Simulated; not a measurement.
Computed with an electronic-structure code (plane waves, PAW, 500 eV cutoff): r²SCAN, scalar-relativistic, collinear spin, 4×8×6 k-mesh, Gaussian smearing of 0.05 eV; PAW files: the program's generated set soft_2.

The calculation on XSi, where X is one element, gave:

```
Space group                                           : Pnma (No. 62)
Conventional cell                                     : a = 7.951 Å, b = 3.888 Å, c = 5.756 Å, α = 90.00°, β = 90.00°, γ = 90.00°
Volume                                                : 22.25 Å³/atom
Band gap                                              : zero (metallic)
Density of states at the Fermi level                  : 0.66 states/(eV·atom)
Magnetic state                                        : ferromagnetic
Site spin moments                                     : X 7.23; Si -0.06 μB
Spin moment of the cell                               : 30.45 μB
Bader charges                                         : X 1.30; Si -1.30 e
f electrons (orthogonalised atomic orbitals)          : X 7.04
Formation energy from the elements (0 K, uncorrected) : -0.84 eV/atom
Bulk modulus (Birch–Murnaghan)                        : 87 GPa
Pressure derivative B0′                               : 4.1
```

Sites: X on 4c, Si on 4c.

**Question.** Which element is X?
A. Tb
B. Dy
C. Gd
D. Sm

**Answer.** C. X is Gd, so the compound is GdSi.

The start was a prototype's sites filled with these elements; the Crystallography Open Database holds the compound in this structure.

Without a U the 4f levels of Gd lie too near the Fermi level, so their share of the states there, and what hangs on it, is overstated. These numbers lack spin–orbit coupling. The run wasn't fully tested for a lower electronic state. Site moments are of spin, integrated over atomic spheres. The moments were started parallel, and the real magnetic order may be another.

Timing: 6 of the runs behind this (inputs of 8 atoms) needed 1.9 to 3.4 min of wall time each (median 2 min), on 4 threads of Intel Xeon 6975P-C (Granite Rapids). Launch command: `dft run input.yaml --threads 4 --pin off --max-ram 8192MiB --backend cpu --events-out ev --progress --plain --runs-dir out`. The hosts were shared, so the times are rough. The program was a development build.
